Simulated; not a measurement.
Geometry optimisation: input, command and trajectory.

```yaml
crystal:
  lattice:
    - [0.0, 2.9770121944, 2.9770121944]
    - [2.9770121944, 0.0, 2.9770121944]
    - [2.9770121944, 2.9770121944, 0.0]
  atoms:
    - { symbol: Re, position: [0.0, 0.0, 0.0], spin: 3.4 }
    - { symbol: F, position: [0.5, 0.5, 0.5], spin: 0.12 }
    - { symbol: F, position: [0.25, 0.25, 0.25] }
    - { symbol: F, position: [0.75, 0.75, 0.75] }
basis:
  ecutwfc: 420
kpoints:
  mp_grid: { grid: [6, 6, 6] }
hamiltonian:
  xc: pbe
scf:
  occupations: { method: gaussian, width: 0.1 }
  lower_state_search: "off"
output:
  forces: true
  stress: true
  eigenvalues: true
  populations: true
magnetization:
  spin_polarized: true
relax:
  adjacent_minimum: "off"
  f_tol: 0.04
  max_steps: 70
  cell: { stress_tol: 0.4 }
```

```bash
dft run input.yaml --threads 1 --pin off --max-ram 2560MiB --backend cpu --events-out ev --progress --plain --runs-dir out
```

The calculation used DFT PBE, scalar-relativistic, plane waves, PAW.

Of 7 frames 7 are shown, positions in Å and forces in eV/Å; the SCF threshold varies from step to step. Steps run on the plane waves of an earlier cell, with a Pulay correction in the pressure. The basis is chosen afresh for the last frame, the zero of the energies, and at times for earlier ones too; energy and pressure step there, also at an unchanged geometry. Here that happened at step 5 (4 meV/atom, -0.9 GPa); the frames before carry an error of that size.

```xyz
4
Lattice="0.0000 2.9770 2.9770 2.9770 0.0000 2.9770 2.9770 2.9770 0.0000" Properties=species:S:1:pos:R:3:forces:R:3 pbc="T T T" step=1 free_energy_over_end_meV_per_atom=209.22 pressure_GPa=-19.94
Re    0.0000    0.0000    0.0000    0.0000    0.0000    0.0000
F     2.9770    2.9770    2.9770    0.0000    0.0000    0.0000
F     1.4885    1.4885    1.4885    0.0000    0.0000    0.0000
F     4.4655    4.4655    4.4655    0.0000    0.0000    0.0000
4
Lattice="0.0000 2.8348 2.8348 2.8348 0.0000 2.8348 2.8348 2.8348 0.0000" Properties=species:S:1:pos:R:3:forces:R:3 pbc="T T T" step=2 free_energy_over_end_meV_per_atom=25.96 pressure_GPa=-9.32
Re    0.0000    0.0000    0.0000    0.0000    0.0000    0.0000
F     2.8348    2.8348    2.8348    0.0000    0.0000    0.0000
F     1.4174    1.4174    1.4174    0.0000    0.0000    0.0000
F     4.2522    4.2522    4.2522    0.0000    0.0000    0.0000
4
Lattice="0.0000 2.7302 2.7302 2.7302 0.0000 2.7302 2.7302 2.7302 0.0000" Properties=species:S:1:pos:R:3:forces:R:3 pbc="T T T" step=3 free_energy_over_end_meV_per_atom=1.99 pressure_GPa=6.55
Re    0.0000    0.0000    0.0000    0.0000    0.0000    0.0000
F     2.7302    2.7302    2.7302    0.0000    0.0000    0.0000
F     1.3651    1.3651    1.3651    0.0000    0.0000    0.0000
F     4.0954    4.0954    4.0954    0.0000    0.0000    0.0000
4
Lattice="0.0000 2.7673 2.7673 2.7673 0.0000 2.7673 2.7673 2.7673 0.0000" Properties=species:S:1:pos:R:3:forces:R:3 pbc="T T T" step=4 free_energy_over_end_meV_per_atom=-3.59 pressure_GPa=-0.15
Re    0.0000    0.0000    0.0000    0.0000    0.0000    0.0000
F     2.7673    2.7673    2.7673    0.0000    0.0000    0.0000
F     1.3837    1.3837    1.3837    0.0000    0.0000    0.0000
F     4.1510    4.1510    4.1510    0.0000    0.0000    0.0000
4
Lattice="0.0000 2.7673 2.7673 2.7673 0.0000 2.7673 2.7673 2.7673 0.0000" Properties=species:S:1:pos:R:3:forces:R:3 pbc="T T T" step=5 free_energy_over_end_meV_per_atom=0.43 pressure_GPa=-1.10
Re    0.0000    0.0000    0.0000    0.0000    0.0000    0.0000
F     2.7673    2.7673    2.7673    0.0000    0.0000    0.0000
F     1.3837    1.3837    1.3837    0.0000    0.0000    0.0000
F     4.1510    4.1510    4.1510    0.0000    0.0000    0.0000
4
Lattice="0.0000 2.7607 2.7607 2.7607 0.0000 2.7607 2.7607 2.7607 0.0000" Properties=species:S:1:pos:R:3:forces:R:3 pbc="T T T" step=6 free_energy_over_end_meV_per_atom=-0.24 pressure_GPa=0.05
Re    0.0000    0.0000    0.0000    0.0000    0.0000    0.0000
F     2.7607    2.7607    2.7607    0.0000    0.0000    0.0000
F     1.3804    1.3804    1.3804    0.0000    0.0000    0.0000
F     4.1411    4.1411    4.1411    0.0000    0.0000    0.0000
4
Lattice="0.0000 2.7607 2.7607 2.7607 0.0000 2.7607 2.7607 2.7607 0.0000" Properties=species:S:1:pos:R:3:forces:R:3 pbc="T T T" step=7 free_energy_over_end_meV_per_atom=0.00 pressure_GPa=-0.01
Re    0.0000    0.0000    0.0000    0.0000    0.0000    0.0000
F     2.7607    2.7607    2.7607    0.0000    0.0000    0.0000
F     1.3804    1.3804    1.3804    0.0000    0.0000    0.0000
F     4.1411    4.1411    4.1411    0.0000    0.0000    0.0000
```

The start puts this composition into another compound's structure type, which needn't suit it. At the end the space group is Fm-3m (tolerance 0.05 Å).

The run took 20 s on 1 thread of Intel(R) Xeon(R) Platinum 8375C CPU @ 2.90GHz (Ice Lake), with other jobs on the host, peak memory 0.38 GiB.

The k mesh is coarse. Spin-orbit coupling is left out, which matters for the bands of heavy elements.